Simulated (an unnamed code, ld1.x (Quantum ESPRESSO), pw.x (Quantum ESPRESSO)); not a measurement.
# Cr (Z = 24): does the ultrasoft potential hold in the solid?

```json
{
  "Element": "chromium (Cr)",
  "Generator": "ld1.x (Quantum ESPRESSO) 7.5",
  "Type": "ultrasoft",
  "Functional": "PBE",
  "Relativity": "scalar-relativistic",
  "Frozen core": "[Ne]",
  "Valence charge": "14",
  "Reference configuration": "3s2 3p6 3d5 4s1 4p0",
  "Partial waves": "3s (bound): rcut 1.65, rcutus 1.75 bohr; 4s (bound): rcut 1.65, rcutus 1.75 bohr; 3p (bound): rcut 1.35, rcutus 1.50 bohr; 4p (bound, empty): rcut 1.35, rcutus 1.50 bohr; 3d (bound): rcut 1.45, rcutus 1.85 bohr; 3d channel at 2.15 Ry: rcut 1.45, rcutus 1.85 bohr",
  "Local potential": "all-electron potential smoothed inside 1.65 bohr (lloc = -1)",
  "Core correction": "Bessel-smoothed model core inside 1.35 bohr",
  "Augmentation charge": "PSQ, radius 1.35 bohr"
}
```

Atomic tests: configuration tests: test run stopped at test 2 of 7 (negative rho); lowest eigenvalue of the overlap operator: -0.22 (s channel); it is negative, so in a basis up to 400 Ry S is not positive definite; density cutoff estimated by the generator: 229 Ry.

Crystal test: bcc Cr in pw.x 7.5, no spin, 16³ k-points, Fermi–Dirac smearing 0.01 Ry, cutoffs 85/680 Ry. The lattice is a test structure that the element need not adopt, and mesh and smearing are coarse. Spin polarisation and strong correlation are left out, which matters for this element.

pw.x input:

```
&control
  calculation='scf', prefix='x', pseudo_dir='./', outdir='./tmp', tstress=.true., disk_io='low'
/
&system
  ibrav=0, nat=1, ntyp=1, ecutwfc=85, ecutrho=680, nbnd=15,
  occupations='smearing', smearing='fd', degauss=0.01
/
&electrons
  conv_thr=1e-09, mixing_beta=0.4, electron_maxstep=70
/
ATOMIC_SPECIES
Cr 1.0 Cr.UPF
CELL_PARAMETERS angstrom
  -1.42510002 1.42510002 1.42510002
  1.42510002 -1.42510002 1.42510002
  1.42510002 1.42510002 -1.42510002
ATOMIC_POSITIONS crystal
Cr 0.0000 0.0000 0.0000
K_POINTS automatic
16 16 16 0 0 0
```

```bash
pw.x < Cr.scf.in > Cr.scf.out
```

How does the run end?

Failed (cdiaghg: S matrix not positive definite). The atomic test gives a lowest overlap eigenvalue of -0.22 in the s channel. The ghost test of this file was not conclusive. Its overlap operator is not positive definite. Atomic configuration tests: test run stopped at test 2 of 7 (negative rho). The log shows:

```
Message from routine setup:
     using ibrav=0 with symmetry is DISCOURAGED, use correct ibrav instead
     lattice parameter (alat)  =       4.6645  a.u.
     unit-cell volume          =      78.1255 (a.u.)^3
     number of electrons       =        14.00
     number of Kohn-Sham states=           15
     kinetic-energy cutoff     =      85.0000  Ry
     charge density cutoff     =     680.0000  Ry
     scf convergence threshold =      1.0E-09
     Exchange-correlation= PBE
     number of k points=   145  Fermi-Dirac smearing, width (Ry)=  0.0100
     iteration #  1     ecut=    85.00 Ry     beta= 0.40
     Error in routine cdiaghg (50):
     S matrix not positive definite
```
